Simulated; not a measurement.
Level of theory: DFT PBE, scalar-relativistic, plane waves, PAW. Cutoff 420 eV, Γ-centred meshes of about 0.25 Å⁻¹ or finer for metals and 0.3 Å⁻¹ for insulators (2π included), Gaussian smearing. No spin polarisation.

All energies are static (0 K, no zero-point motion).

Compare these two cells of Ta5F2, each relaxed at this level.

1.

```cif
data_structure
_symmetry_space_group_name_H-M 'P4/mmm'
_symmetry_Int_Tables_number 123
_cell_length_a 3.2795
_cell_length_b 3.2795
_cell_length_c 10.0755
_cell_angle_alpha 90.000
_cell_angle_beta 90.000
_cell_angle_gamma 90.000
_cell_volume 108.36
loop_
_atom_site_label
_atom_site_type_symbol
_atom_site_symmetry_multiplicity
_atom_site_Wyckoff_symbol
_atom_site_fract_x
_atom_site_fract_y
_atom_site_fract_z
_atom_site_occupancy
Ta1 Ta 2 h 0.50000 0.50000 0.16644 1
Ta2 Ta 1 a 0.00000 0.00000 0.00000 1
Ta3 Ta 2 g 0.00000 0.00000 0.33192 1
F1 F 2 e 0.00000 0.50000 0.50000 1
```

2.

```cif
data_structure
_symmetry_space_group_name_H-M 'P-3m1'
_symmetry_Int_Tables_number 164
_cell_length_a 2.9348
_cell_length_b 2.9348
_cell_length_c 16.1178
_cell_angle_alpha 90.000
_cell_angle_beta 90.000
_cell_angle_gamma 120.000
_cell_volume 120.22
loop_
_atom_site_label
_atom_site_type_symbol
_atom_site_symmetry_multiplicity
_atom_site_Wyckoff_symbol
_atom_site_fract_x
_atom_site_fract_y
_atom_site_fract_z
_atom_site_occupancy
Ta1 Ta 1 a 0.00000 0.00000 0.00000 1
Ta2 Ta 2 d 0.33333 0.66667 0.15575 1
Ta3 Ta 2 d 0.33333 0.66667 0.68866 1
F1 F 2 d 0.66667 0.33333 0.59864 1
```

Question: Which is lower in energy, and by how much?

Answer: Cell 2 is lower, by 48 meV/atom. Cell 1 has space group P4/mmm (No. 123), 15.5 Å³/atom and no gap on its mesh; cell 2 has space group P-3m1 (No. 164), 17.2 Å³/atom and no gap. Counting Ta atoms around F (those within 1.25 times the shortest such distance or 1.15 times the sum of covalent radii, 1.27 where that leaves under three), cell 1 has F 4 and cell 2 has F 3. In cell 1, Ta on a site of symmetry 4mm is surrounded by 8 Ta at 2.86 Å and 5 Ta at 3.28–3.35 Å; Ta on a site of symmetry 4/mmm has 8 Ta at 2.86 Å and 6 Ta at 3.28–3.34 Å; F is surrounded by 4 F at 2.32 Å and 4 Ta at 2.36 Å; 1 more site not described. In cell 2, Ta on a site of symmetry -3m has 12 Ta at 2.93–3.03 Å; around Ta on a site of symmetry 3m lie 12 Ta at 2.93–3.03 Å; F has 3 Ta at 2.23 Å; 1 more site not described. Both come from trial cells of a structure search.

These runs have no spin–orbit coupling, which can matter for Ta. In P4/mmm, P-3m1 an odd number of electrons in the primitive cell allows no gap without spin; a larger cell or a magnetic state could open one. Trial moments fell under 0.15 μB along the way in P4/mmm and P-3m1; another start might hold them. With atoms moved at random, cell 1 came back. Cell 2 had no clear such test and can be a saddle point.

Wall times with 7 atoms in the input, where recorded: PBE single point (4 runs), 11 to 32 s each; PBE cell relaxation (2 runs), 1.7 to 1.9 min each. They ran on one thread of Arm Neoverse V2. Launch command: `dft run input.yaml --threads 1 --pin off --max-ram 2560MiB --backend cpu --events-out ev --progress --plain --runs-dir out`. The times give a sense of scale, and aren't a controlled comparison. The hosts were shared with other jobs. The program was a development build.
